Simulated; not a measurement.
An input:

```yaml
crystal:
  lattice:
    - [0.0, 4.9621559076, 4.9621559076]
    - [4.9621559076, 0.0, 4.9621559076]
    - [4.9621559076, 4.9621559076, 0.0]
  atoms:
    - { symbol: K, position: [0.125, 0.125, 0.125] }
    - { symbol: K, position: [0.875, 0.875, 0.875] }
hamiltonian:
  xc: revpbe
  pseudopotentials:
    kind: paw
    paw:
      K: "pseudopotentials/K.paw"
basis:
  ecutwfc: 420
  fft_grid_basis: typed
kpoints:
  mp_grid: { grid: [9, 9, 9], shift: [0, 0, 0] }
magnetization:
  spin_polarized: false
scf:
  occupations: { method: fermi_dirac, width: 0.1 }
```

Terminal output

```
Engine: dft, x86_64-unknown-linux-gnu
Pseudopotentials: kind: paw
Pseudopotential: K, paw, valence charge 9, recommended cutoff 420 eV (normal) 
Functional definition: revPBE
  parameter kappa = 1.245
  parameter beta = 0.06672455060314922
  exchange = pbe_x(kappa = kappa, mu = beta*pi^2/3)
  correlation = pbe_c(beta = beta)
Crystal: 2 atoms, lattice volume = 244.366 Å³
Basis set: ecut = 420 eV, 4813 PW (Γ)
Bands: 13, of which v1, the nominal top of the filled ones, is band 9 counted from 1 (8 counted from 0)
Symmetry: 48 space group operations
Space group: Fd-3m (ITA 227), of the structure as read, at distance tolerance 6.3e-5 Å
k-points: 35 of 729
Non-local potential: K, projectors of the file, l = 0: 3, l = 1: 2, l = 2: 2
PAW form: soft (Blöchl's): semilocal exchange-correlation on the pseudo side does not see the compensation charge
PAW frozen core: K, regenerated for the run's functional, and the local potential with it (the file was generated under x = pbe(κ = 0.804, μ = 0.2195149727645171), c = pbe(β = 0.06672455060314922))
PAW one-centre angular grid: K, 110 points (default); XC on 64 Gauss nodes
Initial density: superposition of atomic densities (neutral atoms: chi_scale 0, normalization atom), corrected by the library's trained network
Initial wavefunctions: pseudopotential atomic-orbital guess
Functional: x = revpbe(κ = 1.245, μ = 0.2195149727645171), c = pbe(β = 0.06672455060314922)
SCF iter   1: F=—  HF=-3081.190588 eV  |F-HF|=—  |Δ(HF+E_count)|=         —  Δρ=1.33e-3  dr2=1.26e-2  ethr=1.77e-3  ⟨swp⟩=6.1  Hψ=2930  notcnv=0
SCF iter   2: F=—  HF=-3081.195281 eV  |F-HF|=—  |Δ(HF+E_count)|=   4.69e-3  Δρ=8.96e-4  dr2=9.64e-3  ethr=7.00e-5  ⟨swp⟩=1.4  Hψ=751  notcnv=0
SCF iter   3: F=—  HF=-3081.203530 eV  |F-HF|=—  |Δ(HF+E_count)|=   8.25e-3  Δρ=5.46e-4  dr2=5.23e-3  ethr=5.35e-5  ⟨swp⟩=2.0  Hψ=579  notcnv=0
SCF iter   4: F=—  HF=-3081.208197 eV  |F-HF|=—  |Δ(HF+E_count)|=   4.67e-3  Δρ=3.16e-4  dr2=1.71e-3  ethr=2.91e-5  ⟨swp⟩=2.0  Hψ=519  notcnv=0
SCF iter   5: F=—  HF=-3081.209957 eV  |F-HF|=—  |Δ(HF+E_count)|=   1.76e-3  Δρ=7.40e-5  dr2=1.94e-5  ethr=9.48e-6  ⟨swp⟩=2.0  Hψ=524  notcnv=0
SCF iter   6: F=—  HF=-3081.209964 eV  |F-HF|=—  |Δ(HF+E_count)|=   6.92e-6  Δρ=2.92e-5  dr2=7.96e-6  ethr=1.08e-7  ⟨swp⟩=2.8  Hψ=757  notcnv=0
SCF iter   7: F=—  HF=-3081.209982 eV  |F-HF|=—  |Δ(HF+E_count)|=   1.77e-5  Δρ=6.73e-6  dr2=5.43e-7  ethr=4.42e-8  ⟨swp⟩=2.1  Hψ=526  notcnv=0
SCF iter   8: F=-3081.209982 eV  HF=-3081.209982 eV  |F-HF|=1.15e-7  |Δ(HF+E_count)|=   5.46e-8  Δρ=2.95e-6  dr2=8.46e-8  ethr=5.56e-10  ⟨swp⟩=1.0  Hψ=1330  notcnv=0
SCF 1 converged in 8 iterations: F = -3081.209982 eV  dr2 = 8.46e-8
SCF converged after 8 iterations
Free energy (F): -3081.209982 eV
Harris-Foulkes:  -3081.209982 eV  (|F-HF|=1.15e-7)
Internal energy: -3081.153594 eV  (E = F + TS)
E sigma→0 (E₀):  -3081.181788 eV
Entropy (-TS):   -0.056389 eV (-28.194 meV/atom)
Fermi energy:    0.277151 eV
--- Per-component energies (eV) ---
  E_band       = -321.229449
  E_kinetic    = 503.565017
  E_local      = -1812.349775  (includes V_loc(G=0)·N_el)
  E_nonlocal   = 24.806343
  E_hartree    = 672.521842
  E_xc         = -267.833586
  E_vxc        = -325.373644  (∫ρ·V_xc dr)
  E_paw        = -1568.698820  (= ΣΔE_a)
  E_vpaw       = -56.926779  (= ΣTr[D̂ρ^β])
  E_aug_tail   = -0.000007  (compensation charges beyond the density's cutoff)
  E_ewald      = -633.092417
  E_core_change = -0.072191  (= ΣΔE_core)
  E_smearing   = -0.056389  (= −TS)
  E_closure    = 0.000000  (closes the sum)
  Σ components = -3081.209982   (vs F -3081.209982, Δ=0.00e0)
```

Timing: the run behind this (2 atoms in its input) needed 2 s of wall time on 2 threads of Intel Xeon Platinum 8488C (Sapphire Rapids). The host was shared, and the program was a development build.
